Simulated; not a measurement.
# YbSn3 (AuCu3 type): zero-pressure volume and bulk modulus with PBE + D3(BJ)

An exercise on one series of results from a longer session: the logs are not shown, and one member is left open.

Program: an electronic-structure code. Level of theory: DFT PBE + D3(BJ), scalar-relativistic, plane waves, PAW. These are calculated values, not measurements.

**The system as given**

It takes space group Pm-3m (No. 221, cubic). Conventional cell: a = 4.683 Å, b = 4.683 Å, c = 4.683 Å, α = 90.00°, β = 90.00°, γ = 90.00°. Yb (site symmetry m-3m) is surrounded by 12 Sn at 3.31 Å. Around Sn (site symmetry 4/mmm) lie 4 Yb at 3.31 Å and 8 Sn at 3.31 Å.

Structure file:

```xyz
4
Lattice="4.6830 0.0000 0.0000 0.0000 4.6830 0.0000 0.0000 0.0000 4.6830" Properties=species:S:1:pos:R:3 pbc="T T T"
Yb    0.0000    0.0000    0.0000
Sn    0.0000    2.3415    2.3415
Sn    2.3415    2.3415    0.0000
Sn    2.3415    0.0000    2.3415
```

An earlier run on this cell at PBE gave 1.45 GPa at 25.675 Å³/atom (6×6×6 mesh), no gap.

The first run:

input.yaml

```yaml
crystal:
  lattice:
    - [4.6829987842, 0.0, 0.0]
    - [0.0, 4.6829987842, 0.0]
    - [0.0, 0.0, 4.6829987842]
  atoms:
    - { symbol: Yb, position: [0.0, 0.0, 0.0] }
    - { symbol: Sn, position: [0.0, 0.5, 0.5] }
    - { symbol: Sn, position: [0.5, 0.5, 0.0] }
    - { symbol: Sn, position: [0.5, 0.0, 0.5] }
basis:
  ecutwfc: 420
  ecutrho_ratio: 4
kpoints:
  mp_grid: { grid: [6, 6, 6] }
hamiltonian:
  xc: pbe
  dispersion: d3bj
scf:
  occupations: { method: gaussian, width: 0.05 }
output:
  forces: true
  stress: true
  eigenvalues: true
```

Started as:

```
> dft run input.yaml --threads 4 --pin off --max-ram 6144MiB --backend cpu --events-out ev --progress --plain --runs-dir out
```

Among the steps run: At the given cell; Stepping to 25.468 Å³/atom; Stepping to 25.011 Å³/atom; Volume × 0.98 of the new zero; Volume × 1.02 of the new zero; Volume × 0.96 of the new zero; Volume × 1.04 of the new zero.

One table of the session follows, with a row left open; its other results are not shown here.

It belongs to the step «Energy and pressure against volume». 

| volume (Å³/atom) | energy (meV/atom) | pressure (GPa) |
| --- | --- | --- |
| 24.011 | 7.69 | 2.60 |
| 24.511 | 1.79 | 1.22 |
| 25.011 | 0.00 | 0.05 |
| 25.512 | ? | ? |
| 26.012 | 5.70 | -1.75 |

Q: Estimate the row for volume (Å³/atom) = 25.512 from the others.

Worked estimate for «energy (meV/atom)». A straight line through the neighbours (25.011, 0.00) and (26.012, 5.70) gives 0.00 + (5.70 − 0.00) × (25.512 − 25.011) / (26.012 − 25.011) = 2.85; a parabola fitted to 3 rows on both sides gives 1.31.

As computed: energy (meV/atom): 1.56; pressure (GPa): -0.93. In «energy (meV/atom)» the line misses by +1.29 and the parabola by -0.25.

Run times: 8 of the runs behind this (inputs of 4 atoms) took 1.1 to 1.6 s of wall time each (median 1.1 s), on 4 threads of Arm Neoverse V2. Among them: PBE single point, 1.6 s. The hosts were shared, so the times are rough. The program was a development build.
